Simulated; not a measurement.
SiGe, before and after

A trial structure of SiGe was built thus: 4-connected net, two elements alternating (Pm-3n, No. 223). Its size is a rough estimate.

start.cif

```cif
data_structure
_symmetry_space_group_name_H-M 'P 1'
_symmetry_Int_Tables_number 1
_cell_length_a 6.5119
_cell_length_b 6.5119
_cell_length_c 6.5119
_cell_angle_alpha 90.000
_cell_angle_beta 90.000
_cell_angle_gamma 90.000
_cell_volume 276.13
loop_
_atom_site_label
_atom_site_type_symbol
_atom_site_fract_x
_atom_site_fract_y
_atom_site_fract_z
_atom_site_occupancy
Si1 Si 0.75000 0.50000 0.00000 1
Si2 Si 0.50000 0.00000 0.75000 1
Si3 Si 0.00000 0.75000 0.50000 1
Si4 Si 0.00000 0.25000 0.50000 1
Si5 Si 0.25000 0.50000 0.00000 1
Si6 Si 0.50000 0.00000 0.25000 1
Ge1 Ge 0.50000 0.75000 0.00000 1
Ge2 Ge 0.75000 0.00000 0.50000 1
Ge3 Ge 0.00000 0.50000 0.75000 1
Ge4 Ge 0.25000 0.00000 0.50000 1
Ge5 Ge 0.00000 0.50000 0.25000 1
Ge6 Ge 0.50000 0.25000 0.00000 1
```

Theory: DFT PBE, scalar-relativistic, plane waves, PAW. Cutoff 420 eV, Gaussian smearing, Γ-centred meshes. Cell and atoms relax first on a coarse mesh and then on a converged one. In between, the cell is made exact in the group found at 0.06 Å. The steps can't lower the symmetry of their start. No spin polarisation.

end.cif

```cif
data_structure
_symmetry_space_group_name_H-M 'P 1'
_symmetry_Int_Tables_number 1
_cell_length_a 6.8994
_cell_length_b 6.8994
_cell_length_c 6.8994
_cell_angle_alpha 90.000
_cell_angle_beta 90.000
_cell_angle_gamma 90.000
_cell_volume 328.42
loop_
_atom_site_label
_atom_site_type_symbol
_atom_site_fract_x
_atom_site_fract_y
_atom_site_fract_z
_atom_site_occupancy
Si1 Si 0.75000 0.50000 0.00000 1
Si2 Si 0.50000 0.00000 0.75000 1
Si3 Si 0.00000 0.75000 0.50000 1
Si4 Si 0.00000 0.25000 0.50000 1
Si5 Si 0.25000 0.50000 0.00000 1
Si6 Si 0.50000 0.00000 0.25000 1
Ge1 Ge 0.50000 0.75000 0.00000 1
Ge2 Ge 0.75000 0.00000 0.50000 1
Ge3 Ge 0.00000 0.50000 0.75000 1
Ge4 Ge 0.25000 0.00000 0.50000 1
Ge5 Ge 0.00000 0.50000 0.25000 1
Ge6 Ge 0.50000 0.25000 0.00000 1
```

The symmetry stays Pm-3n (No. 223). The volume per atom grows by 18.9 %, from 23.0 to 27.4 Å³. The shortest distance goes from 2.30 Å (Si–Ge) to 2.44 Å (Si–Ge). The energy falls by about 0.17 eV/atom (the start's value is from the coarse mesh).

```yaml
Volume_per_atom: 27.37 Å³
Density: 3.06 g/cm³
Energy_over_the_elements: +0.225 eV/atom
Gap_on_the_6×6×6_mesh_of_the_12-atom_cell: 0.14 eV
```

Energies over the elements count from the elements' standard structures at the same level, with no fitted energy shifts. It can't be a ground state, since the elements alone are lower.

The last run used Gaussian smearing of 0.01 eV. Small gaps are read on the mesh alone, and bands can cross between its points. A structure relaxed within its symmetry needn't be a true minimum. In all, the 3 runs took 2.6 min on 1 thread of Intel(R) Xeon(R) Platinum 8375C CPU @ 2.90GHz (Ice Lake), on a shared host. Another cell of SiGe relaxed alike, in P4_2/mnm, lies 109 meV/atom lower, so this cell isn't the stable form at this level.
